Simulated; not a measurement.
All numbers below come from DFT PBE, scalar-relativistic, plane waves, PAW. All cells share a 420 eV cutoff and Γ-centred k meshes spaced at most about 0.3 Å⁻¹ (2π included). No spin polarisation.

All energies are static (0 K, no zero-point motion).

Two relaxed structures of Mg3Cd2Se5:

A. Space group R-3m (No. 166), trigonal, a = 3.961 Å, c = 48.616 Å. Mg on a site of symmetry -3m is surrounded by 6 Se at 2.78 Å; Mg on a site of symmetry 3m has 6 Se at 2.77–2.78 Å; Cd has 6 Se at 2.84–2.85 Å; Se on a site of symmetry 3m is surrounded by 6 Mg at 2.78 Å; around Se on a second site of symmetry 3m lie 3 Mg at 2.77 Å and 3 Cd at 2.85 Å; 1 more site not described.

B. Space group I4/mmm (No. 139), tetragonal, a = 3.965 Å, c = 28.095 Å. Mg on a site of symmetry 4mm has 6 Se at 2.73–2.80 Å; Mg on a site of symmetry 4/mmm is surrounded by 6 Se at 2.73–2.80 Å; Cd is surrounded by 6 Se at 2.80–2.92 Å; Se on a site of symmetry 4mm has 5 Cd at 2.80–2.92 Å and 1 Mg at 2.80 Å; Se on a second site of symmetry 4mm is surrounded by 5 Mg at 2.73–2.80 Å and 1 Cd at 2.87 Å; 1 more site not described.

Question: Which would you expect to be lower, and how large is the difference?

Answer: They are level within the accuracy (3 meV/atom apart, with A the lower in these runs). A has Mg and Cd ordered on rock salt sites, space group R-3m (No. 166), 22.0 Å³/atom and a gap of 0.46 eV on its mesh; B has Mg and Cd ordered on rock salt sites, space group I4/mmm (No. 139), 22.1 Å³/atom and a gap of 0.33 eV. Both come from invented guesses. Shaken at random and relaxed again, A came back. Shaken at random and relaxed again, B came back.

Kohn–Sham gaps at this level usually fall short of measured ones.
